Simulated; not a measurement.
## Ti₅N₂O₃: stable or not

It was reached by relaxing an invented guess, and it needn't be the stable form of this composition.

Theory: DFT PBE, scalar-relativistic, plane waves, PAW. Settings of the last relaxation (10-atom cell): 420 eV, 10×10×8 k points, Gaussian smearing of 0.10 eV, no spin polarisation.

```cif
data_structure
_symmetry_space_group_name_H-M 'C2/m'
_symmetry_Int_Tables_number 12
_cell_length_a 9.4324
_cell_length_b 4.1205
_cell_length_c 5.9735
_cell_angle_alpha 90.000
_cell_angle_beta 109.202
_cell_angle_gamma 90.000
_cell_volume 219.25
loop_
_atom_site_label
_atom_site_type_symbol
_atom_site_symmetry_multiplicity
_atom_site_Wyckoff_symbol
_atom_site_fract_x
_atom_site_fract_y
_atom_site_fract_z
_atom_site_occupancy
Ti1 Ti 4 i 0.65394 0.00000 0.81061 1
Ti2 Ti 4 i 0.67292 0.00000 0.34462 1
Ti3 Ti 2 a 0.00000 0.00000 0.00000 1
N1 N 4 i 0.82868 0.00000 0.67491 1
O1 O 2 d 0.00000 0.50000 0.50000 1
O2 O 4 i 0.82682 0.00000 0.15294 1
```

Energies over the elements count from the elements' standard structures at the same level (N₂, O₂ as molecules), with no fitted energy shifts.

Question: These tests were run: energy against the elements; random kick, then relaxation without symmetry; phonons on a 2×2×1 q mesh; elastic tensor. What do they show?

Answer:

```csv
test,result
energy against the elements,−2.13 eV/atom
"random kick, then relaxation without symmetry",returns
phonons on a 2×2×1 q mesh,no imaginary mode on the mesh
elastic tensor,least eigenvalue 81 GPa
```

It fails none of these tests. Whether a mixture of other phases lies lower isn't tested here.

The kick test ran on a coarse mesh. The run for the phonons used a 10×10×8 k mesh and Fermi–Dirac smearing of 0.15 eV. The run for the elastic tensor used a 10×10×8 k mesh and Fermi–Dirac smearing of 0.15 eV.

Wall-clock times with 10 atoms in the input, where recorded: PBE single point, 8.8 s; PBE cell relaxation (2 runs), 41 to 89 s each. They ran on 4 threads of Intel Xeon 6975P-C (Granite Rapids). Launch command: `dft run input.yaml --threads 4 --pin off --max-ram 8192MiB --backend cpu --events-out ev --progress --plain --runs-dir out`. Each time covers all that its run computed. The hosts were shared with other jobs. The program was a development build.
